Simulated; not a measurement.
The calculation used an electronic-structure code, DFT PBE, scalar-relativistic, plane waves, PAW. All cells share a 420 eV cutoff and Γ-centred k meshes spaced at most about 0.3 Å⁻¹ (about 0.25 or finer for metals, 2π included). No spin polarisation.

These are static total energies at zero pressure.

Two forms of Ga2BAs3 were relaxed alike.

1.

```
Ga B As
1.0
     3.02536    0.00000    0.00000
     0.00000    3.02536    0.00000
     0.00000    0.00000   12.28733
Ga B As
2 1 3
Direct
  0.00000 0.00000 0.32909
  0.00000 0.00000 0.67091
  0.00000 0.00000 0.00000
  0.50000 0.50000 0.09951
  0.50000 0.50000 0.50000
  0.50000 0.50000 0.90049
```

2.

```
Ga B As
1.0
     6.40786    0.00000    0.00000
    -3.20393    5.54937    0.00000
     0.00000    0.00000    6.27036
Ga B As
4 2 6
Direct
  0.33333 0.66667 0.95578
  0.66667 0.33333 0.45578
  0.33333 0.66667 0.54422
  0.66667 0.33333 0.04422
  0.00000 0.00000 0.00000
  0.00000 0.00000 0.50000
  0.14607 0.29213 0.25000
  0.85393 0.14607 0.75000
  0.70787 0.85393 0.25000
  0.85393 0.70787 0.75000
  0.14607 0.85393 0.25000
  0.29213 0.14607 0.75000
```

Problem. Which would you expect to be lower, and how large is the difference?

Solution. Cell 2 is lower, by 48 meV/atom. Cell 1 has space group P4/mmm (No. 123), 18.7 Å³/atom and no gap on its mesh; cell 2 has space group P6_3/mmc (No. 194), 18.6 Å³/atom and no gap. Counting As atoms around B and Ga (those within 1.25 times the shortest such distance or 1.15 times the sum of covalent radii; a plus sign parts nearer from farther groups; the shortest distance is added where it is long for a bond), cell 1 has Ga 4+4 from 3.0 Å, B 8 from 2.5 Å and cell 2 has Ga 3+6, B 6. Cell 1 holds As–As pairs (shortest 2.45 Å); in cell 2 the shortest As–As distance is 2.81 Å, near bonding range too. Even the lower one lies +0.48 eV/atom against the reference forms of the elements (uncorrected), so neither is stable at this level. In cell 1, around Ga lie 4 As at 3.00 Å, 4 Ga at 3.03 Å and 4 As at 3.54 Å; B is surrounded by 8 As at 2.46 Å and 4 B at 3.03 Å; As on a site of symmetry 4mm is surrounded by 1 As at 2.45 Å and 4 B at 2.46 Å; 1 more site not described. In cell 2, around Ga lie 1 Ga at 2.58 Å, 3 As at 2.78 Å and 6 As at 3.46 Å; B is surrounded by 6 As at 2.26 Å; As is surrounded by 2 B at 2.26 Å, 2 Ga at 2.78 Å and 2 As at 2.81 Å. Both come from invented guesses. The lowest form computed isn't among them: it has Ga and B ordered on zinc blende sites, space group I-4m2 (No. 119), 20.1 Å³/atom and lies 0.55 eV/atom below the best shown.

No dispersion correction is applied, so the spacing and binding between layers, chains or molecules are poorly described (P4/mmm), and this can change margins and order among such cells. Cells relaxed within their symmetry can be saddle points. Some structure types and database cells were kept out of the candidates from the start, so a known form may be missing.
